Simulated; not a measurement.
Piezoelectric tensor of Ga2O3

Computed with DFT PBE, scalar-relativistic, plane waves, PAW. Plane waves to 420 eV; Γ-centred k mesh 10×8×8; fixed occupations. No spin polarisation.

Relaxed structure:
```yaml
crystal:
  lattice:
    - [3.09323, 0.00000, 0.00000]
    - [0.00000, 1.98519, 4.80226]
    - [0.00000, -1.98519, 4.80226]
  atoms:
    - { symbol: Ga, position: [0.00000, 0.10102, 0.10102] }
    - { symbol: Ga, position: [0.50000, 0.78176, 0.78176] }
    - { symbol: O, position: [0.00000, 0.66122, 0.66122] }
    - { symbol: O, position: [0.50000, 0.97389, 0.97389] }
    - { symbol: O, position: [0.50000, 0.24221, 0.24221] }
```

It was reached by relaxing an invented guess, and it needn't be the stable form of this composition.

Problem. Give the relaxed-ion proper piezoelectric stress tensor e_iJ (C/m², Voigt columns xx yy zz yz xz xy).

Solution.
```
x    0.00  0.00  0.00  0.00 -0.17  0.00
y    0.00  0.00  0.00 -0.35  0.00  0.00
z    0.01  0.56  0.41  0.00  0.00  0.00
```
Signs follow the orientation of the cell as given.

Problem. With the elastic constants (GPa, Voigt order)
```
272.0  85.1  61.2   0.0   0.0   0.0
 85.2 190.2  88.8   0.0   0.0   0.0
 61.3  88.7 273.7   0.0   0.0   0.0
  0.0   0.0   0.0  53.1   0.0   0.0
  0.0   0.0   0.0   0.0  33.6   0.0
  0.0   0.0   0.0   0.0   0.0 102.3
```
find the strain coefficients d = e·C⁻¹ (pC/N).

Solution.
```
x    0.0  0.0  0.0  0.0 -5.2  0.0
y    0.0  0.0  0.0 -6.6  0.0  0.0
z   -1.1  3.1  0.7  0.0  0.0  0.0
```

Cost: the PBE elastic-constant run behind this (5 atoms in its input) took 21 min on one thread of Intel Xeon 6975P-C (Granite Rapids), with a peak memory of 0.76 GiB. The command was `dft run input.yaml --threads 1 --pin off --max-ram 2560MiB --backend cpu --events-out ev --progress --plain --runs-dir out`. The host was shared, so the time is rough. The program was a development build.
